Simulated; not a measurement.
# What a trial cell of RhC3 relaxes into

Method: DFT PBE, scalar-relativistic, plane waves, PAW. Cutoff 420 eV, Γ-centred k mesh, Gaussian smearing, no spin polarisation in the final step.

RhC3 was placed on the Na3As structure type (P6_3/mmc, No. 194), with Rh in place of As, C in place of Na, at a guessed volume.

```xyz
8
Lattice="3.7883 0.0000 0.0000 -1.8941 3.2808 0.0000 0.0000 0.0000 6.6182" Properties=species:S:1:pos:R:3 pbc="T T T"
Rh    0.0000    2.1872    1.6546
Rh    1.8941    1.0936    4.9637
C     0.0000    0.0000    1.6546
C     0.0000    0.0000    4.9637
C     0.0000    2.1872    3.8604
C     1.8941    1.0936    0.5513
C     0.0000    2.1872    6.0669
C     1.8941    1.0936    2.7578
```

Cell and atoms relax at zero pressure; the relaxation can't lower the symmetry of the start. After a coarse first stage the cell is made exact in the group found at 0.06 Å.

The zero of energy is the elements' standard structures at the same level; no fitted shifts are applied.

Task: What does it relax into?

Result: It keeps P6_3/mmc (No. 194), but not the shape of the type it started on. Conventional cell: a = 4.070 Å, c = 5.312 Å. Rh has 2 C at 2.00 Å and 9 C at 2.35–2.44 Å; around C on Wyckoff site b (2 atoms of the primitive cell) lie 3 Rh at 2.35 Å, 6 C at 2.44 Å and 2 C at 2.66 Å; C on Wyckoff site f (4 atoms of the primitive cell) has 1 C at 1.30 Å.

```xyz
8
Lattice="4.0702 0.0000 0.0000 -2.0351 3.5249 0.0000 0.0000 0.0000 5.3117" Properties=species:S:1:pos:R:3 pbc="T T T"
Rh    0.0000    2.3499    1.3279
Rh    2.0351    1.1750    3.9838
C     0.0000    0.0000    1.3279
C     0.0000    0.0000    3.9838
C     0.0000    2.3499    3.3320
C     2.0351    1.1750    0.6762
C     0.0000    2.3499    4.6355
C     2.0351    1.1750    1.9797
```

Task: What are its volume, energy, density and gap?

Result: The volume per atom is 9.53 Å³. The density is 6.05 g/cm³, the energy over the elements is 2.02 eV/atom and the gap on the 12×12×8 mesh is 0 eV (a metal).

The final run used a 12×12×8 mesh on its 8-atom cell and 0.10 eV smearing. For metals, differences of a few meV/atom aren't resolved. A structure relaxed within its symmetry needn't be a true minimum.

Cost: 3 runs of about 1.9 core-minutes in all, on Intel Xeon Platinum 8488C (Sapphire Rapids) (shared hosts).